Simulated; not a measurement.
# SrAg3: from a trial structure to a relaxed crystal

Computed with DFT PBE, scalar-relativistic, plane waves, PAW. Cutoff 420 eV, Γ-centred k mesh, Gaussian smearing, no spin polarisation in the final step.

A relaxed cell is given with its space group left out.

```yaml
crystal:
  lattice:
    - [5.73454, 0.00000, 0.00000]
    - [0.00000, 5.73454, 0.00000]
    - [0.00000, 0.00000, 5.73454]
  atoms:
    - { symbol: Sr, position: [0.00000, 0.00000, 0.00000] }
    - { symbol: Sr, position: [0.50000, 0.50000, 0.50000] }
    - { symbol: Ag, position: [0.00000, 0.50000, 0.25000] }
    - { symbol: Ag, position: [0.00000, 0.50000, 0.75000] }
    - { symbol: Ag, position: [0.25000, 0.00000, 0.50000] }
    - { symbol: Ag, position: [0.75000, 0.00000, 0.50000] }
    - { symbol: Ag, position: [0.50000, 0.75000, 0.00000] }
    - { symbol: Ag, position: [0.50000, 0.25000, 0.00000] }
```

Formation energies are uncorrected and refer to the elements' standard structures at the same level.

**Question.** What space group does it have?

**Answer.** Pm-3n (No. 223). Conventional cell: a = 5.735 Å. Sr has 12 Ag at 3.21 Å; Ag has 2 Ag at 2.87 Å, 4 Sr at 3.21 Å and 8 Ag at 3.51 Å.

**Question.** How far does it lie from the elements in energy?

**Answer.** -0.10 eV/atom.

**Question.** Is it a metal?

**Answer.** Yes, bands cross the Fermi level on the 8×8×8 mesh.

The final run used a 8×8×8 mesh on its 8-atom cell and 0.10 eV smearing. The k mesh leaves about 4 meV/atom of noise in metals. The cell came from a trial start, so SrAg3 may not exist in this structure.

Cost: 2 runs of about 2 core-minutes in all, on Arm Neoverse V1 (shared hosts).